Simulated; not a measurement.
# FeBO3: the cost of one run

Method: DFT PBE+U (U_eff = 4 eV on Fe 3d), scalar-relativistic, plane waves, PAW.

### 1 The structure to begin with

It takes space group R-3c (No. 167, trigonal). The conventional cell has a = 4.626 Å, b = 4.626 Å, c = 14.493 Å, α = 90.00°, β = 90.00°, γ = 120.00°. Fe (site symmetry -3) is surrounded by 6 O at 2.03 Å. B (site symmetry 32) is surrounded by 3 O at 1.38 Å. Around O (site symmetry 2) lie 1 B at 1.38 Å.

As a file:

```xyz
10
Lattice="2.3130 1.3354 4.8310 -2.3130 1.3354 4.8310 0.0000 -2.6708 4.8310" Properties=species:S:1:pos:R:3 pbc="T T T"
Fe    0.0000    0.0000    0.0000
Fe    0.0000    0.0000    7.2465
B     0.0000    0.0000    3.6233
B     0.0000    0.0000   10.8698
O    -0.9340    1.3354    8.4543
O    -0.6895   -1.4766    8.4543
O     1.6235    0.1412    8.4543
O     0.9340   -1.3354    6.0388
O     0.6895    1.4766    6.0388
O    -1.6235   -0.1412    6.0388
```

Starting moments: Fe 5.00 μB.

### 2 First run, at the start cell

Contents of input.yaml:

```yaml
crystal:
  lattice:
    - [2.313, 1.3354111726, 4.831]
    - [-2.313, 1.3354111726, 4.831]
    - [0.0, -2.6708223453, 4.831]
  atoms:
    - { symbol: Fe, position: [0.0, 0.0, 0.0], spin: 5.0 }
    - { symbol: Fe, position: [0.5, 0.5, 0.5], spin: 5.0 }
    - { symbol: B, position: [0.25, 0.25, 0.25] }
    - { symbol: B, position: [0.75, 0.75, 0.75] }
    - { symbol: O, position: [0.5481, 0.9519, 0.25] }
    - { symbol: O, position: [0.25, 0.5481, 0.9519] }
    - { symbol: O, position: [0.9519, 0.25, 0.5481] }
    - { symbol: O, position: [0.4519, 0.0481, 0.75] }
    - { symbol: O, position: [0.75, 0.4519, 0.0481] }
    - { symbol: O, position: [0.0481, 0.75, 0.4519] }
basis:
  ecutwfc: 420
  ecutrho_ratio: 4
kpoints:
  mp_grid: { grid: [4, 4, 4] }
hamiltonian:
  xc: pbe
  hubbard: { sites: [{ species: Fe, l: d, u_eff: 4.0 }] }
  pseudopotentials: { kind: paw, frozen_core: stored }
scf:
  occupations: { method: gaussian, width: 0.05 }
output:
  forces: true
  stress: true
  eigenvalues: true
  populations: true
  hubbard: { sites: [{ species: Fe, l: d }] }
magnetization:
  spin_polarized: true
```

Launch:

```
$ dft run input.yaml --threads 2 --pin off --max-ram 5120MiB --backend cpu --events-out ev --progress --plain --runs-dir out
```

What time and memory should one allow on 2 threads of Intel Xeon at 2.50GHz (Skylake/Cascade Lake), shared host?

About 19 s, with a peak of 0.54 GiB.
